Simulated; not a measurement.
# Rb2PdBr6 (K2PtCl6 type): one cell, many starting occupations (series 2), part 2 of 2

Aim: start the open shells of Rb2PdBr6 (K2PtCl6 type) from different occupation matrices at one fixed cell, and see in which states the SCF ends. Cell and atoms stay fixed. The cell was built by placing the elements on the sites of a structure type; the runs don't test whether it is the stable form.

DFT r²SCAN+U (U = 4 eV, J = 0.7 eV on Pd d), plane waves, PAW.

## 3. Random orbitals: single harmonics, second filling

File input.yaml:

```yaml
crystal:
  lattice:
    - [0.0, 5.01000131, 5.01000131]
    - [5.01000131, 0.0, 5.01000131]
    - [5.01000131, 5.01000131, 0.0]
  atoms:
    - { symbol: Rb, position: [0.25, 0.25, 0.25] }
    - { symbol: Rb, position: [0.75, 0.75, 0.75] }
    - { symbol: Pd, position: [0.0, 0.0, 0.0], spin: 2.0 }
    - { symbol: Br, position: [0.755, 0.245, 0.245] }
    - { symbol: Br, position: [0.245, 0.755, 0.755] }
    - { symbol: Br, position: [0.245, 0.755, 0.245] }
    - { symbol: Br, position: [0.755, 0.245, 0.755] }
    - { symbol: Br, position: [0.245, 0.245, 0.755] }
    - { symbol: Br, position: [0.755, 0.755, 0.245] }
basis:
  ecutwfc: 500
  ecutrho_ratio: 4
kpoints:
  mp_grid: { grid: [4, 4, 4] }
hamiltonian:
  xc: r2scan
  hubbard:
    sites:
      - { site: 2, l: d, u: 4.0, j: 0.7, starting_ns: [{ spin: up, occupation_matrix: s2up }, { spin: down, occupation_matrix: s2down }] }
    occupation_matrices:
      s2up:
        matrix:
          - [0.97, 0.0, 0.0, 0.0, 0.0]
          - [0.0, 0.02, 0.0, 0.0, 0.0]
          - [0.0, 0.0, 0.97, 0.0, 0.0]
          - [0.0, 0.0, 0.0, 0.97, 0.0]
          - [0.0, 0.0, 0.0, 0.0, 0.97]
      s2down:
        matrix:
          - [0.02, 0.0, 0.0, 0.0, 0.0]
          - [0.0, 0.02, 0.0, 0.0, 0.0]
          - [0.0, 0.0, 0.97, 0.0, 0.0]
          - [0.0, 0.0, 0.0, 0.02, 0.0]
          - [0.0, 0.0, 0.0, 0.0, 0.97]
    ns_hold: { iters: 5 }
scf:
  occupations: { method: gaussian, width: 0.05 }
  lower_state_search: "off"
  max_iter: 150
output:
  forces: true
  stress: true
  eigenvalues: true
  populations: true
  hubbard: { sites: [{ site: 2, l: d }] }
magnetization:
  spin_polarized: true
```

The typed matrices put 0.97 on the chosen orbitals and 0.02 on the others, and are held for 5 cycles.

On the command line:

```sh
$ dft run input.yaml --threads 8 --pin off --max-ram 12288MiB --backend cpu --events-out ev --progress --plain --runs-dir out
```

The log of the run, shortened:

```text
Warning: crystal.symmetry: narrowed to the stabiliser of the occupation matrices — unitary ops 48 → 16; lowered by the specified shell (site 2, l: d); largest admitted image defect 8.9e-16, smallest excluded 9.5e-1 — at a splitting's scale: the group the occupation matrices' own texture admits
Warning: RAYON_NUM_THREADS=8 ignored (pool sized by the plan → 8); use --threads N
Rb: projections on atomic orbitals take those of the free atom [Ar 3d10] 4s2 4p6 5s1, of charge +0.00 (hamiltonian.pseudopotentials.projection_atoms); the dataset's partial waves leave at most 2.5e-6 of an orbital's norm unspanned inside its sphere
Pd: projections on atomic orbitals take those of the free atom [Ar 3d10] 4s2 4p6 4d10, of charge +0.00 (hamiltonian.pseudopotentials.projection_atoms); the dataset's partial waves leave at most 1.0e-5 of an orbital's norm unspanned inside its sphere
Br: projections on atomic orbitals take those of the free atom [Ar 3d10] 4s2 4p5, of charge +0.00 (hamiltonian.pseudopotentials.projection_atoms); the dataset's partial waves leave at most 2.8e-6 of an orbital's norm unspanned inside its sphere
[...]
Pseudopotentials: kind: paw
Pseudopotential: Rb, paw, valence charge 9, recommended cutoff 500 eV (meta_gga), Rb.paw
[...]
WARN: the starting moments were not kept: the SCF closed with an absolute magnetisation of 1.1e-5 μB, where they sum to 2 μB in size (1 site). That is at most 0.1 of that sum. Measured as dr2_m measures the in/out step, that magnetisation stands 2.1e-11 eV from none, at or under the [...]
WARN: hamiltonian.hubbard: on 2 of 2 specified blocks the occupation matrix of this SCF's result fails the test of the specified filling. At site 2 ↑ (sites count from 0 in the list of atoms of the cell that this SCF solves) the least filled combination of the orbitals specified full has [...]
--- Stress (GPa, compression-positive) ---
        3.476907       0.000000       0.000000
        0.000000       3.476908       0.000000
        0.000000      -0.000000       3.476907
  P = ⅓ Tr σ = 3.4769 GPa (34.769 kbar)
--- Band table (eV; the first three rows and the last of 26) ---
[...]
Occupation matrices written to <dir>
--- Löwdin populations: 9 sites ---
  site symbol       q [e]    m [muB]
     0     Rb      8.3252     0.0000
     1     Rb      8.3252     0.0000
     2     Pd     16.8352     0.0000
     3     Br      7.3597    -0.0000
     4     Br      7.3597    -0.0000
     5     Br      7.3597     0.0000
     6     Br      7.3597     0.0000
     7     Br      7.3597    -0.0000
     8     Br      7.3597    -0.0000
  spilling = 0.004563 (of n_electrons = 78.000000)
--- Occupation matrices: 1 shell (run DFT+U table (all-electron-ortho-atomic); ε = 9.27e-4) ---
  Pd2 d_4D: site group Oh (m-3m)
  Pd2 d_4D up     Tr n = 4.4112  λ = 0.713 0.713 0.995 0.995 0.995  [2× z2 0.50 (Eg 1.00) Eg(1.00) | 3× xz 0.33 (T2g 1.00) T2g(1.00)]
  Pd2 d_4D dn     Tr n = 4.4112  λ = 0.713 0.713 0.995 0.995 0.995  [2× z2 0.50 (Eg 1.00) Eg(1.00) | 3× xz 0.33 (T2g 1.00) T2g(1.00)]
  specified occupation → Pd2 d_4D up: matrix, ‖Δ‖_F = 1.0409, Tr Δ = -0.5112, displaced = 0.7691, d_λ = 0.7405; orbital distance = 1.2247
  specified occupation → Pd2 d_4D dn: matrix, ‖Δ‖_F = 1.3831, Tr Δ = -2.4112, displaced = 1.2056, d_λ = 1.3831; orbital distance = 0.8165
  Tr n, λ and their labels are of the run-group-symmetrised matrices; stabiliser: 96 of 96 elements of G0×{1,Θ} (closed), max defect 4.8e-6 at τ = 2.0e-4
```

Run time: 21 s. Hardware: 8 threads of Arm Neoverse V1, shared host; peak memory 1.9 GiB.

It ends with a gap on the mesh of 0.36 eV, pressure 3.5 GPa, no moment over 0.05 μB in any sphere, largest force component 0.19 eV/Å, 16 symmetry operations imposed. The program reports that the typed filling wasn't kept.

The shells' filling, with natural orbitals sorted by occupation:

```tsv
shell	channel	electrons	over 0.8	0.2 to 0.8	under 0.2
Pd 4d (atom 3)	up	4.41	3	2	0
Pd 4d (atom 3)	down	4.41	3	2	0
```

## 4. Random orbitals: fully mixed, first filling

input.yaml, as its differences from that of step 3:

```diff
@@ -8,3 +8,3 @@
     - { symbol: Rb, position: [0.75, 0.75, 0.75] }
-    - { symbol: Pd, position: [0.0, 0.0, 0.0], spin: 2.0 }
+    - { symbol: Pd, position: [0.0, 0.0, 0.0], spin: 4.0 }
     - { symbol: Br, position: [0.755, 0.245, 0.245] }
@@ -29,3 +29,3 @@
           - [0.97, 0.0, 0.0, 0.0, 0.0]
-          - [0.0, 0.02, 0.0, 0.0, 0.0]
+          - [0.0, 0.97, 0.0, 0.0, 0.0]
           - [0.0, 0.0, 0.97, 0.0, 0.0]
@@ -35,7 +35,7 @@
         matrix:
-          - [0.02, 0.0, 0.0, 0.0, 0.0]
-          - [0.0, 0.02, 0.0, 0.0, 0.0]
-          - [0.0, 0.0, 0.97, 0.0, 0.0]
-          - [0.0, 0.0, 0.0, 0.02, 0.0]
-          - [0.0, 0.0, 0.0, 0.0, 0.97]
+          - [0.62685, 0.20481, 0.11378, 0.27308, -0.28067]
+          - [0.20481, 0.08912, 0.0384, 0.09216, -0.09473]
+          - [0.11378, 0.0384, 0.04133, 0.0512, -0.05263]
+          - [0.27308, 0.09216, 0.0512, 0.14289, -0.1263]
+          - [-0.28067, -0.09473, -0.05263, -0.1263, 0.14981]
     ns_hold: { iters: 5 }
```

The typed matrices put 0.97 on the chosen orbitals and 0.02 on the others, and are held for 5 cycles.

On the command line:

```sh
$ dft run input.yaml --threads 8 --pin off --max-ram 12288MiB --backend cpu --events-out ev --progress --plain --runs-dir out
```

The log of the run, shortened:

```text
Warning: crystal.symmetry: narrowed to the stabiliser of the occupation matrices — unitary ops 48 → 2; lowered by the specified shell (site 2, l: d); largest admitted image defect 4.4e-16, smallest excluded 2.2e-1 — at a splitting's scale: the group the occupation matrices' own texture admits
Warning: RAYON_NUM_THREADS=8 ignored (pool sized by the plan → 8); use --threads N
Rb: projections on atomic orbitals take those of the free atom [Ar 3d10] 4s2 4p6 5s1, of charge +0.00 (hamiltonian.pseudopotentials.projection_atoms); the dataset's partial waves leave at most 2.5e-6 of an orbital's norm unspanned inside its sphere
Pd: projections on atomic orbitals take those of the free atom [Ar 3d10] 4s2 4p6 4d10, of charge +0.00 (hamiltonian.pseudopotentials.projection_atoms); the dataset's partial waves leave at most 1.0e-5 of an orbital's norm unspanned inside its sphere
Br: projections on atomic orbitals take those of the free atom [Ar 3d10] 4s2 4p5, of charge +0.00 (hamiltonian.pseudopotentials.projection_atoms); the dataset's partial waves leave at most 2.8e-6 of an orbital's norm unspanned inside its sphere
[...]
[... 1 set-up line as earlier in the session ...]
[...]
WARN: the starting moments were not kept: the SCF closed with an absolute magnetisation of 2.3e-5 μB, where they sum to 4 μB in size (1 site). That is at most 0.1 of that sum. Measured as dr2_m measures the in/out step, that magnetisation stands 1.1e-10 eV from none, at or under the [...]
  P = ⅓ Tr σ = 3.4769 GPa (34.769 kbar)
--- Band table (eV; the first three rows and the last of 72) ---
[...]
Occupation matrices written to <dir>
--- Löwdin populations: 9 sites ---
  site symbol       q [e]    m [muB]
     0     Rb      8.3252    -0.0000
     1     Rb      8.3252    -0.0000
     2     Pd     16.8352    -0.0000
     3     Br      7.3597     0.0000
     4     Br      7.3597     0.0000
     5     Br      7.3597     0.0000
     6     Br      7.3597     0.0000
     7     Br      7.3597     0.0000
     8     Br      7.3597     0.0000
  spilling = 0.004563 (of n_electrons = 78.000000)
--- Occupation matrices: 1 shell (run DFT+U table (all-electron-ortho-atomic); ε = 6.76e-4) ---
  Pd2 d_4D: site group Oh (m-3m)
  Pd2 d_4D up     Tr n = 4.4112  λ = 0.713 0.713 0.995 0.995 0.995  [2× z2 0.50 (Eg 1.00) Eg(1.00) | 3× xz 0.33 (T2g 1.00) T2g(1.00)]
  Pd2 d_4D dn     Tr n = 4.4112  λ = 0.713 0.713 0.995 0.995 0.995  [2× z2 0.50 (Eg 1.00) Eg(1.00) | 3× xz 0.33 (T2g 1.00) T2g(1.00)]
  specified occupation → Pd2 d_4D up: matrix, ‖Δ‖_F = 0.3656, Tr Δ = +0.4388, displaced = 0.2941, d_λ = 0.3656; orbital distance = 0.0000
  specified occupation → Pd2 d_4D dn: matrix, ‖Δ‖_F = 1.8093, Tr Δ = -3.3612, displaced = 1.8847, d_λ = 1.6919; orbital distance = 1.0857
  Tr n, λ and their labels are of the run-group-symmetrised matrices; stabiliser: 96 of 96 elements of G0×{1,Θ} (closed), max defect 9.8e-6 at τ = 1.4e-4
```

It took 58 s on 8 threads of Arm Neoverse V1, shared host; peak memory 2.4 GiB.

End state: a gap on the mesh of 0.36 eV, pressure 3.5 GPa, no moment over 0.05 μB in any sphere, largest force component 0.19 eV/Å, 2 symmetry operations imposed. The program reports that the typed filling wasn't kept.

How the shells are filled (orbitals counted by the eigenvalues of the occupation matrices):

```tsv
shell	channel	electrons	over 0.8	0.2 to 0.8	under 0.2
Pd 4d (atom 3)	up	4.41	3	2	0
Pd 4d (atom 3)	down	4.41	3	2	0
```

## 5. Random orbitals: fully mixed, one electron more

input.yaml, as its differences from that of step 4:

```diff
@@ -8,3 +8,3 @@
     - { symbol: Rb, position: [0.75, 0.75, 0.75] }
-    - { symbol: Pd, position: [0.0, 0.0, 0.0], spin: 4.0 }
+    - { symbol: Pd, position: [0.0, 0.0, 0.0], spin: 3.0 }
     - { symbol: Br, position: [0.755, 0.245, 0.245] }
@@ -35,8 +35,8 @@
         matrix:
-          - [0.62685, 0.20481, 0.11378, 0.27308, -0.28067]
-          - [0.20481, 0.08912, 0.0384, 0.09216, -0.09473]
-          - [0.11378, 0.0384, 0.04133, 0.0512, -0.05263]
-          - [0.27308, 0.09216, 0.0512, 0.14289, -0.1263]
-          - [-0.28067, -0.09473, -0.05263, -0.1263, 0.14981]
-    ns_hold: { iters: 5 }
+          - [0.60061, -0.18751, 0.28398, -0.22712, -0.21699]
+          - [-0.18751, 0.1882, -0.17645, -0.20279, 0.15518]
+          - [0.28398, -0.17645, 0.2256, 0.10629, -0.17313]
+          - [-0.22712, -0.20279, 0.10629, 0.8172, -0.13344]
+          - [-0.21699, 0.15518, -0.17313, -0.13344, 0.16838]
+    ns_hold: until_converged
 scf:
```

The typed matrices put 0.97 on the chosen orbitals and 0.02 on the others, and are held until the SCF converges, then released.

On the command line:

```sh
$ dft run input.yaml --threads 8 --pin off --max-ram 12288MiB --backend cpu --events-out ev --progress --plain --runs-dir out
```

The log of the run, shortened:

```text
Warning: crystal.symmetry: narrowed to the stabiliser of the occupation matrices — unitary ops 48 → 2; lowered by the specified shell (site 2, l: d); largest admitted image defect 4.4e-16, smallest excluded 3.6e-1 — at a splitting's scale: the group the occupation matrices' own texture admits
Warning: RAYON_NUM_THREADS=8 ignored (pool sized by the plan → 8); use --threads N
Rb: projections on atomic orbitals take those of the free atom [Ar 3d10] 4s2 4p6 5s1, of charge +0.00 (hamiltonian.pseudopotentials.projection_atoms); the dataset's partial waves leave at most 2.5e-6 of an orbital's norm unspanned inside its sphere
Pd: projections on atomic orbitals take those of the free atom [Ar 3d10] 4s2 4p6 4d10, of charge +0.00 (hamiltonian.pseudopotentials.projection_atoms); the dataset's partial waves leave at most 1.0e-5 of an orbital's norm unspanned inside its sphere
Br: projections on atomic orbitals take those of the free atom [Ar 3d10] 4s2 4p5, of charge +0.00 (hamiltonian.pseudopotentials.projection_atoms); the dataset's partial waves leave at most 2.8e-6 of an orbital's norm unspanned inside its sphere
[...]
[... 1 set-up line as earlier in the session ...]
[...]
WARN: the starting moments were not kept: the SCF closed with an absolute magnetisation of 9.2e-6 μB, where they sum to 3 μB in size (1 site). That is at most 0.1 of that sum. Measured as dr2_m measures the in/out step, that magnetisation stands 1.4e-11 eV from none, at or under the [...]
  P = ⅓ Tr σ = 3.4769 GPa (34.769 kbar)
--- Band table (eV; the first three rows and the last of 72) ---
[...]
Occupation matrices written to <dir>
--- Löwdin populations: 9 sites ---
  site symbol       q [e]    m [muB]
     0     Rb      8.3252    -0.0000
     1     Rb      8.3252    -0.0000
     2     Pd     16.8352    -0.0000
     3     Br      7.3597     0.0000
     4     Br      7.3597     0.0000
     5     Br      7.3597     0.0000
     6     Br      7.3597     0.0000
     7     Br      7.3597     0.0000
     8     Br      7.3597     0.0000
  spilling = 0.004563 (of n_electrons = 78.000000)
--- Occupation matrices: 1 shell (run DFT+U table (all-electron-ortho-atomic); ε = 4.07e-4) ---
  Pd2 d_4D: site group Oh (m-3m)
  Pd2 d_4D up     Tr n = 4.4112  λ = 0.713 0.713 0.995 0.995 0.995  [2× z2 0.50 (Eg 1.00) Eg(1.00) | 3× xz 0.33 (T2g 1.00) T2g(1.00)]
  Pd2 d_4D dn     Tr n = 4.4112  λ = 0.713 0.713 0.995 0.995 0.995  [2× z2 0.50 (Eg 1.00) Eg(1.00) | 3× xz 0.33 (T2g 1.00) T2g(1.00)]
  specified occupation → Pd2 d_4D up: matrix, ‖Δ‖_F = 0.3656, Tr Δ = +0.4388, displaced = 0.2941, d_λ = 0.3656; orbital distance = 0.0000
  specified occupation → Pd2 d_4D dn: matrix, ‖Δ‖_F = 1.6398, Tr Δ = -2.4112, displaced = 1.5857, d_λ = 1.3831; orbital distance = 1.6126
  Tr n, λ and their labels are of the run-group-symmetrised matrices; stabiliser: 96 of 96 elements of G0×{1,Θ} (closed), max defect 3.7e-6 at τ = 8.6e-5
```

It took 92 s on 8 threads of Arm Neoverse V1, shared host; peak memory 2.4 GiB.

Result: a gap on the mesh of 0.36 eV, pressure 3.5 GPa, no moment over 0.05 μB in any sphere, largest force component 0.19 eV/Å, 2 symmetry operations imposed. The program reports that the typed filling wasn't kept.

The shells' filling, with natural orbitals sorted by occupation:

```tsv
shell	channel	electrons	over 0.8	0.2 to 0.8	under 0.2
Pd 4d (atom 3)	up	4.41	3	2	0
Pd 4d (atom 3)	down	4.41	3	2	0
```

## 6. Random orbitals: drawn by pairs, first filling

input.yaml, as its differences from that of step 5:

```diff
@@ -8,3 +8,3 @@
     - { symbol: Rb, position: [0.75, 0.75, 0.75] }
-    - { symbol: Pd, position: [0.0, 0.0, 0.0], spin: 3.0 }
+    - { symbol: Pd, position: [0.0, 0.0, 0.0], spin: 4.0 }
     - { symbol: Br, position: [0.755, 0.245, 0.245] }
@@ -35,8 +35,8 @@
         matrix:
-          - [0.60061, -0.18751, 0.28398, -0.22712, -0.21699]
-          - [-0.18751, 0.1882, -0.17645, -0.20279, 0.15518]
-          - [0.28398, -0.17645, 0.2256, 0.10629, -0.17313]
-          - [-0.22712, -0.20279, 0.10629, 0.8172, -0.13344]
-          - [-0.21699, 0.15518, -0.17313, -0.13344, 0.16838]
-    ns_hold: until_converged
+          - [0.02, 0.0, 0.0, 0.0, 0.0]
+          - [0.0, 0.02, 0.0, 0.0, 0.0]
+          - [0.0, 0.0, 0.97, 0.0, 0.0]
+          - [0.0, 0.0, 0.0, 0.02, 0.0]
+          - [0.0, 0.0, 0.0, 0.0, 0.02]
+    ns_hold: { iters: 5 }
 scf:
```

The typed matrices put 0.97 on the chosen orbitals and 0.02 on the others, and are held for 5 cycles.

On the command line:

```sh
$ dft run input.yaml --threads 8 --pin off --max-ram 12288MiB --backend cpu --events-out ev --progress --plain --runs-dir out
```

The log of the run, shortened:

```text
Warning: crystal.symmetry: narrowed to the stabiliser of the occupation matrices — unitary ops 48 → 16; lowered by the specified shell (site 2, l: d); largest admitted image defect 1.1e-15, smallest excluded 9.5e-1 — at a splitting's scale: the group the occupation matrices' own texture admits
Warning: RAYON_NUM_THREADS=8 ignored (pool sized by the plan → 8); use --threads N
Rb: projections on atomic orbitals take those of the free atom [Ar 3d10] 4s2 4p6 5s1, of charge +0.00 (hamiltonian.pseudopotentials.projection_atoms); the dataset's partial waves leave at most 2.5e-6 of an orbital's norm unspanned inside its sphere
Pd: projections on atomic orbitals take those of the free atom [Ar 3d10] 4s2 4p6 4d10, of charge +0.00 (hamiltonian.pseudopotentials.projection_atoms); the dataset's partial waves leave at most 1.0e-5 of an orbital's norm unspanned inside its sphere
Br: projections on atomic orbitals take those of the free atom [Ar 3d10] 4s2 4p5, of charge +0.00 (hamiltonian.pseudopotentials.projection_atoms); the dataset's partial waves leave at most 2.8e-6 of an orbital's norm unspanned inside its sphere
[...]
[... 1 set-up line as earlier in the session ...]
[...]
WARN: the starting moments were not kept: the SCF closed with an absolute magnetisation of 1.0e-5 μB, where they sum to 4 μB in size (1 site). That is at most 0.1 of that sum. Measured as dr2_m measures the in/out step, that magnetisation stands 2.1e-11 eV from none, at or under the [...]
  P = ⅓ Tr σ = 3.4769 GPa (34.769 kbar)
--- Band table (eV; the first three rows and the last of 26) ---
[...]
Occupation matrices written to <dir>
--- Löwdin populations: 9 sites ---
  site symbol       q [e]    m [muB]
     0     Rb      8.3252     0.0000
     1     Rb      8.3252     0.0000
     2     Pd     16.8352     0.0000
     3     Br      7.3597    -0.0000
     4     Br      7.3597    -0.0000
     5     Br      7.3597     0.0000
     6     Br      7.3597     0.0000
     7     Br      7.3597     0.0000
     8     Br      7.3597     0.0000
  spilling = 0.004563 (of n_electrons = 78.000000)
--- Occupation matrices: 1 shell (run DFT+U table (all-electron-ortho-atomic); ε = 8.54e-4) ---
  Pd2 d_4D: site group Oh (m-3m)
  Pd2 d_4D up     Tr n = 4.4112  λ = 0.713 0.713 0.995 0.995 0.995  [2× z2 0.50 (Eg 1.00) Eg(1.00) | 3× xz 0.33 (T2g 1.00) T2g(1.00)]
  Pd2 d_4D dn     Tr n = 4.4112  λ = 0.713 0.713 0.995 0.995 0.995  [2× z2 0.50 (Eg 1.00) Eg(1.00) | 3× xz 0.33 (T2g 1.00) T2g(1.00)]
  specified occupation → Pd2 d_4D up: matrix, ‖Δ‖_F = 0.3656, Tr Δ = +0.4388, displaced = 0.2941, d_λ = 0.3656; orbital distance = 0.0000
  specified occupation → Pd2 d_4D dn: matrix, ‖Δ‖_F = 1.6919, Tr Δ = -3.3612, displaced = 1.6806, d_λ = 1.6919; orbital distance = 0.8165
  Tr n, λ and their labels are of the run-group-symmetrised matrices; stabiliser: 96 of 96 elements of G0×{1,Θ} (closed), max defect 5.2e-6 at τ = 1.8e-4
```

Wall time 21 s (8 threads of Arm Neoverse V1, shared host); peak memory 1.9 GiB.

Result: a gap on the mesh of 0.36 eV, pressure 3.5 GPa, no moment over 0.05 μB in any sphere, largest force component 0.19 eV/Å, 16 symmetry operations imposed. The program reports that the typed filling wasn't kept.

The shells' filling, with natural orbitals sorted by occupation:

```tsv
shell	channel	electrons	over 0.8	0.2 to 0.8	under 0.2
Pd 4d (atom 3)	up	4.41	3	2	0
Pd 4d (atom 3)	down	4.41	3	2	0
```

## 7. Results

The summary covers parts 1 to 2.

Energies count from the lowest free state and have the smearing extrapolated to zero.

| start | energy (meV/atom) | gap (eV) | pressure (GPa) | largest moment (μB) | SCF cycles | time |
| --- | --- | --- | --- | --- | --- | --- |
| natural orbitals of the symmetric run, filled by rank (earlier series) | 0.0 | 0.36 | 3.5 | 0.00 | 28 | 29 s |
| random orbitals: fully mixed, one electron more | 0.0 | 0.36 | 3.5 | 0.00 | 42 | 92 s |
| random orbitals: drawn by pairs, first filling | 0.0 | 0.36 | 3.5 | 0.00 | 22 | 21 s |
| from atoms, default search | 0.0 | 0.36 | 3.5 | 0.00 | 20 | 14 s |
| random orbitals: single harmonics, second filling | 0.0 | 0.36 | 3.5 | 0.00 | 21 | 21 s |
| random orbitals: fully mixed, first filling | 0.0 | 0.36 | 3.5 | 0.00 | 26 | 58 s |

The 6 free runs end within about 1 meV/atom of each other. The run with the program's default settings reaches the lowest one found. The lowest state found need not be the ground state, and the geometry wasn't relaxed for any of them.
